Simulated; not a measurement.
Computed with DFT PBE, scalar-relativistic, plane waves, PAW. Settings: cutoff 420 eV, Γ-centred meshes spaced at most about 0.3 Å⁻¹, and about 0.25 Å⁻¹ or finer for metals (2π included), Gaussian smearing. No spin polarisation.

Each guess is relaxed in cell and atoms at zero pressure, on a coarse mesh first where it starts far from rest and then on a converged one. The steps can't lower the symmetry of the start, but it can rise. Energies are static (0 K, no zero-point motion).

Two unrelaxed guesses for Sn2Ge3:

A.

```xyz
5
Lattice="1.5914 0.9188 12.9938 -1.5914 0.9188 12.9938 0.0000 -1.8376 12.9938" Properties=species:S:1:pos:R:3 pbc="T T T"
Sn    0.0000    0.0000   11.6944
Sn    0.0000    0.0000   27.2870
Ge    0.0000    0.0000   35.0833
Ge    0.0000    0.0000   19.4907
Ge    0.0000    0.0000    3.8981
```

B.

```xyz
5
Lattice="5.1783 0.0000 0.0000 -2.5891 4.4845 0.0000 0.0000 0.0000 4.7349" Properties=species:S:1:pos:R:3 pbc="T T T"
Sn    0.0000    2.9897    0.0000
Sn    2.5892    1.4948    0.0000
Ge    2.5891    0.0000    2.3674
Ge   -1.2946    2.2423    2.3674
Ge    1.2946    2.2423    2.3674
```

Question: Where do they end, and which end is lower?

Answer: A ends lower, by 56 meV/atom. A: R-3m at 22.8 Å³/atom → R-3m at 23.2 Å³/atom; B: P6/mmm at 22.0 Å³/atom → P6/mmm at 28.5 Å³/atom. Counting Ge atoms around Sn (those within 1.25 times the shortest such distance or 1.15 times the sum of covalent radii; the shortest distance is added where it is long for a bond), the end of A has Sn 3 from 3.2 Å and the end of B has Sn 6 from 3.2 Å. End of A. Conventional cell: a = 3.302 Å, c = 36.880 Å. Around Sn lie 3 Ge at 3.16 Å, 6 Sn at 3.30 Å and 3 Sn at 3.52 Å; Ge on a site of symmetry 3m is surrounded by 3 Ge at 2.87 Å, 3 Sn at 3.16 Å and 6 Ge at 3.30 Å; Ge on a site of symmetry -3m is surrounded by 6 Ge at 2.87 Å and 6 Ge at 3.30 Å. End of B. Conventional cell: a = 5.447 Å, c = 5.538 Å. Sn is surrounded by 3 Sn at 3.15 Å and 6 Ge at 3.18 Å; Ge has 4 Ge at 2.72 Å and 4 Sn at 3.18 Å.

Ends held by symmetry can be saddle points. Neither end is the lowest form computed: that has the tetradymite type, space group R-3m (No. 166) and lies 94 meV/atom below the better end. Even the lowest of the cells shown lies +0.25 eV/atom against the elements. Some types were kept out of the candidates beforehand, so the set may lack a known form.
